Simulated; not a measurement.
LiF: from pressures at one cell to lattice constants

Space group Fm-3m (No. 225). a = 4.068 Å, b = 4.068 Å, c = 4.068 Å, α = 90.00°, β = 90.00°, γ = 90.00°
```tsv
atom	site	symmetry	x	y	z
Li	4a	m-3m	0.0000	0.0000	0.0000
F	4b	m-3m	0.5000	0.0000	0.0000
```

The runs use the primitive cell with vectors (0.000, 2.034, 2.034), (2.034, 0.000, 2.034), (2.034, 2.034, 0.000) Å, to which the k mesh refers.

The structure comes from a relaxation in the same program, started in the rocksalt type, and has space group Fm-3m. Whether it is a known phase or the ground state wasn't checked.

All-electron LAPW, scalar-relativistic.

Settings: a Γ-centred 14×14×14 k mesh, Fermi–Dirac smearing of 0.03 eV, basis error target 0.5 meV/atom, no spin polarisation.

With PBE, a Birch–Murnaghan fit over five volumes gives V0 = 8.40 Å³/atom, B0 = 67.0 GPa and B0′ = 4.17. At the listed cell (8.42 Å³/atom) the functionals give these pressures:

```
functional  P (GPa)
       PBE    -0.09
       LDA    -8.00
    PBEsol    -3.07
    r²SCAN    -4.01
```

Taking the stiffness at this cell, B = B0 + B0′P = 66.6 GPa, to hold for all functionals, estimate each one's zero-pressure volume for this shape.

Murnaghan's form from the cell, V0 = V (1 − B0′P/B)^(−1/B0′), gives PBEsol 8.07, r²SCAN 7.98 Å³/atom, against 8.40 for PBE; in length, PBEsol -1.4 %, r²SCAN -1.7 % from PBE. Each functional's own stiffness differs, by 20 to 30 % at times, and the shifts of volume are uncertain by as much. LDA lies too far from zero pressure for this estimate.

A second PBEsol run at V/V(cell) = 0.96 gives -0.43 GPa. Use both PBEsol points to improve its estimate.

The mean modulus over that step is −ΔP/Δln V = 65 GPa. A Murnaghan curve with the same B0′ through both points has B0 = 72 GPa and V0 = 8.03 Å³/atom, which replaces the first estimate of 8.07.

A second r²SCAN run at V/V(cell) = 0.96 gives -1.32 GPa. Use both r²SCAN points to improve its estimate.

The mean modulus over that step is −ΔP/Δln V = 66 GPa. A Murnaghan curve with the same B0′ through both points has B0 = 77 GPa and V0 = 7.94 Å³/atom, which replaces the first estimate of 7.98.

Timing: 10 timed runs behind this (inputs of 2 atoms) took 6.9 to 10 s of wall time each (median 7.8 s), on one thread (processor not recorded). Launch command of the longest: `dft run input.yaml --threads 1 --pin off --max-ram 2048MiB --backend cpu --events-out ev --progress --plain --runs-dir out`. The program was a development build.
